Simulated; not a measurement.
An input:

```yaml
crystal:
  lattice:
    - [3.2663378745, 0.0, 0.0]
    - [-1.6331689372, 2.8287315766, 0.0]
    - [0.0, 0.0, 10.4119687574]
  atoms:
    - { symbol: Sc, position: [0.0, 1.0, 1.0] }
    - { symbol: Sc, position: [0.0, 1.0, 0.5] }
    - { symbol: Sc, position: [0.3333333333, 0.6666666667, 0.25] }
    - { symbol: Sc, position: [0.6666666667, 0.3333333333, 0.75] }
hamiltonian:
  xc: blyp
  pseudopotentials:
    kind: paw
    paw:
      Sc: "pseudopotentials/Sc.paw"
basis:
  ecutwfc: 420
  fft_grid_basis: typed
kpoints:
  mp_grid: { grid: [12, 12, 4], shift: [0, 0, 0] }
magnetization:
  spin_polarized: false
scf:
  occupations: { method: fermi_dirac, width: 0.1 }
  lower_state_search: "off"
output:
  stress: true
```

Terminal output

```
Engine: dft, aarch64-unknown-linux-gnu
Pseudopotentials: kind: paw
Pseudopotential: Sc, paw, valence charge 11, recommended cutoff 420 eV (normal) 
Functional definition: BLYP
  parameter beta = 0.0042
  parameter a = 0.04918
  parameter b = 0.132
  parameter c = 0.2533
  parameter d = 0.349
  exchange = b88_x(beta = beta)
  correlation = lyp_c(a = a, b = b, c = c, d = d)
Crystal: 4 atoms, lattice volume = 96.202 Å³
Basis set: ecut = 420 eV, 1931 PW (Γ), exchange–correlation on 48×48×144 points (8 copies of the dense FFT grid, shifted against one another)
Bands: 27, of which v1, the nominal top of the filled ones, is band 22 counted from 1 (21 counted from 0)
Symmetry: 24 space group operations
Space group: P63/mmc (ITA 194), of the structure as read, at distance tolerance 4.6e-5 Å
k-points: 57 of 576
Non-local potential: Sc, projectors of the file, l = 0: 3, l = 1: 2, l = 2: 3, l = 3: 1
PAW form: soft (Blöchl's): semilocal exchange-correlation on the pseudo side does not see the compensation charge
PAW frozen core: Sc, regenerated for the run's functional, and the local potential with it (the file was generated under x = pbe(κ = 0.804, μ = 0.2195149727645171), c = pbe(β = 0.06672455060314922))
PAW one-centre angular grid: Sc, 590 points (default); XC on 64 Gauss nodes
Initial density: superposition of atomic densities (neutral atoms: chi_scale 0, normalization atom), corrected by the library's trained network
Initial wavefunctions: pseudopotential atomic-orbital guess
Functional: x = b88, c = lyp
SCF iter   1: F=—  HF=-8567.165008 eV  |F-HF|=—  |Δ(HF+E_count)|=         —  Δρ=8.04e-3  dr2=8.13e-2  ethr=1.77e-3  ⟨swp⟩=3.9  Hψ=12212  notcnv=0
automatic band count: the SCF goes on with 32 bands, as 27 were too few: the levels above may hold too much charge
SCF iter   2: F=—  HF=-8567.149935 eV  |F-HF|=—  |Δ(HF+E_count)|=   1.51e-2  Δρ=4.15e-3  dr2=2.29e-2  ethr=1.85e-4  ⟨swp⟩=2.0  Hψ=3001  notcnv=0
SCF iter   3: F=—  HF=-8567.146413 eV  |F-HF|=—  |Δ(HF+E_count)|=   3.52e-3  Δρ=8.69e-4  dr2=7.85e-4  ethr=5.20e-5  ⟨swp⟩=2.6  Hψ=2832  notcnv=0
SCF iter   4: F=—  HF=-8567.146692 eV  |F-HF|=—  |Δ(HF+E_count)|=   2.79e-4  Δρ=1.17e-4  dr2=9.20e-6  ethr=1.78e-6  ⟨swp⟩=2.2  Hψ=2468  notcnv=0
SCF iter   5: F=—  HF=-8567.146730 eV  |F-HF|=—  |Δ(HF+E_count)|=   3.78e-5  Δρ=2.55e-5  dr2=6.18e-7  ethr=2.09e-8  ⟨swp⟩=2.0  Hψ=2249  notcnv=0
SCF iter   6: F=-8567.146731 eV  HF=-8567.146731 eV  |F-HF|=3.10e-8  |Δ(HF+E_count)|=   8.28e-7  Δρ=6.03e-6  dr2=3.64e-8  ethr=2.27e-10  ⟨swp⟩=4.0  Hψ=5044  notcnv=0
SCF 1 converged in 6 iterations: F = -8567.146731 eV  dr2 = 3.64e-8
SCF converged after 6 iterations
Free energy (F): -8567.146731 eV
Harris-Foulkes:  -8567.146731 eV  (|F-HF|=3.10e-8)
Internal energy: -8566.904566 eV  (E = F + TS)
E sigma→0 (E₀):  -8567.025649 eV
Entropy (-TS):   -0.242165 eV (-60.541 meV/atom)
Fermi energy:    10.011969 eV
--- Per-component energies (eV) ---
  E_band       = -640.256244
  E_kinetic    = 1044.732993
  E_local      = -3345.310783  (includes V_loc(G=0)·N_el)
  E_nonlocal   = 337.361408
  E_hartree    = 1147.053805
  E_xc         = -409.497822
  E_vxc        = -506.531124  (∫ρ·V_xc dr)
  E_paw        = -3854.843565  (= ΣΔE_a)
  E_vpaw       = -464.621015  (= ΣTr[D̂ρ^β])
  E_aug_tail   = 0.000040  (compensation charges beyond the density's cutoff)
  E_ewald      = -3486.470784
  E_core_change = 0.070143  (= ΣΔE_core)
  E_smearing   = -0.242165  (= −TS)
  E_closure    = 0.000000  (closes the sum)
  Σ components = -8567.146731   (vs F -8567.146731, Δ=0.00e0)
--- Stress (GPa, compression-positive) ---
        2.122894      -0.000000       0.000000
       -0.000000       2.122894       0.000000
        0.000000       0.000000       2.198926
  P = ⅓ Tr σ = 2.1482 GPa (21.482 kbar)
```

Time and hardware: the BLYP equation of state behind this (4 atoms in its input) took 5.3 s on 2 threads of Arm Neoverse V1. The host was shared with other jobs. The program was a development build.
